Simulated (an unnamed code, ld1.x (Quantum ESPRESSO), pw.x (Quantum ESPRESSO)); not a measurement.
B: does the TM potential hold in the solid?

* Element: boron (B)
* Generator: ld1.x (Quantum ESPRESSO) 7.5
* Type: norm-conserving Troullier–Martins (Kleinman–Bylander form)
* Functional: PBE
* Relativity: scalar-relativistic
* Frozen core: [He]
* Valence charge: 3
* Reference configuration: 2s2 2p1
* Partial waves: 2s (bound): rc 1.40 bohr; 3d channel at 0.35 Ry: rc 3.10 bohr; 2p (bound): rc 3.30 bohr
* Local potential: the p channel
* Core correction: a·sin(br)/r model core inside 0.90 bohr

Crystal test: sc B in pw.x 7.5, no spin, 17³ k-points, Fermi–Dirac smearing 0.01 Ry, cutoffs 60/240 Ry. The reference is all-electron LAPW (unnamed code) with the same functional, mesh and smearing; V0 and B0 come from Birch–Murnaghan fits to the pressures at five volumes. Errors are pseudo minus all-electron; Δ is the rms difference of the E(V) curves that follow from these fits, minima aligned, over ±6 % about the mean V0. Mesh and smearing are coarse, so the numbers serve the comparison and aren't converged zero-temperature values; the lattice is a test structure that the element need not adopt.

All-electron: a0 = 1.886 Å (V0 = 6.71 Å³/atom), B0 = 233.9 GPa.

Question: How far does the potential miss the all-electron equation of state?

Answer: mean pressure error (GPa): +30.09. The pressure does not cross zero within the volumes sampled, so no fit is given. The largest radius (3.30 bohr) exceeds half the bond length (1.78 bohr), so the spheres overlap, which is one possible source of error among others. This is a poor potential for the solid.

| V (Å³/atom) | P all-electron (GPa) | P pseudo (GPa) |
| --- | --- | --- |
| 6.385 | 12.58 | 43.82 |
| 6.553 | 5.67 | 36.14 |
| 6.721 | -0.49 | 29.44 |
| 6.889 | -5.97 | 23.58 |
| 7.057 | -10.85 | 18.43 |

Question: At the middle volume, how do free energy and pressure move when the wave cutoff is lowered (ecutrho kept at four times it)?

Answer:

| cutoff (Ry) | shift of F (meV/atom) | shift of P (GPa) |
| --- | --- | --- |
| 27 | +20.2 | -0.26 |
| 36 | +17.3 | +0.23 |
| 48 | +8.6 | -0.30 |

The run at the middle volume (165 k-points, 7 iterations) took about 4.2 s on one core of a shared host (Intel(R) Xeon(R) Platinum 8488C, 192 threads, 744 GiB, load 135).
